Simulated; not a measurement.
## RaAlSiH (space group P3m1, from a cell of BaAlSiH)

Level of theory: DFT, PBE, scalar-relativistic, no spin polarisation; plane waves to 600 eV with PAW datasets, 6×6×4 k-mesh, Gaussian smearing of 0.05 eV. The datasets are the program's generated set soft_2.

```
Al Ra H Si
1.0
     4.37796    0.00000    0.00000
    -2.18898    3.79143    0.00000
     0.00000    0.00000    5.43023
Al Ra H Si
1 1 1 1
Direct
  0.66667 0.33333 0.46333
  0.00000 0.00000 0.99664
  0.66667 0.33333 0.14422
  0.33333 0.66667 0.53871
```

This is a trial structure made by placing the elements on a prototype's sites, so it needn't be the stable form.

The cell is relaxed to zero pressure at this level.

Elastic constants come from the stress of slightly strained cells with relaxed atoms, in GPa, Voigt order xx, yy, zz, yz, xz, xy in the Cartesian frame of the vectors above.

```
112.1  26.3  23.1  15.3   0.0   0.0
 26.3 112.1  23.1 -15.3   0.0   0.0
 23.1  23.1  67.0   0.0   0.0   0.0
 15.3 -15.3   0.0  37.4   0.0   0.0
  0.0   0.0   0.0   0.0  37.4  15.3
  0.0   0.0   0.0   0.0  15.3  42.9
```

Q: Work out the Voigt, Reuss and Hill moduli.

A: Voigt: K = (C11 + C22 + C33 + 2(C12 + C13 + C23))/9 = 48 GPa, G = (C11 + C22 + C33 − C12 − C13 − C23 + 3(C44 + C55 + C66))/15 = 38 GPa. Reuss, from the compliances S = C⁻¹: K = 46 GPa, G = 33 GPa. Hill means: K = 47 GPa, G = 35 GPa.

Q: And Young's modulus, Poisson's ratio, Pugh's ratio and the anisotropy?

A: E = 9KG/(3K + G) = 85 GPa, ν = (3K − 2G)/(6K + 2G) = 0.20, K/G = 1.33 (under the 1.75 that Pugh's rule, made for metals, takes as the line between brittle and ductile), universal anisotropy index 5G_V/G_R + K_V/K_R − 6 = 0.88. The eigenvalues of C are 25, 29, 54, 56, 94, 151 GPa, all positive.

Q: What sound velocities and Debye temperature follow for a polycrystal?

A: With a density of 5.197 g/cm³ (mean mass 70.5 u, 22.53 Å³/atom), K = 47.0 and G = 35.4 GPa from the unrounded constants, v_l = √((K + 4G/3)/ρ) = 4260 m/s and v_t = √(G/ρ) = 2610 m/s. The mean [(1/v_l³ + 2/v_t³)/3]^(−1/3) is 2880 m/s, and θ_D = (ħ/k_B)(6π²/V)^(1/3) v_m ≈ 300 K, with V the volume an atom. This is the low-temperature, elastic estimate.

The equation of state, an independent route, gives B0 = 46 GPa; its match is the Reuss value, 46 GPa, which holds for uniform pressure.

It ran for 2.7 min on 2 threads of Arm Neoverse V2, on a shared host, peak memory 0.58 GiB.

Semilocal functionals underestimate band gaps, commonly by a third or more. Scalar-relativistic only: spin–orbit splittings of the heavy atoms' levels are missing. For this crystal the k-mesh misses a band edge: under PBE at the relaxed cell a band path gives a gap of 0.81 eV where the mesh alone gives 0.86 eV, so gaps on the mesh are upper bounds.
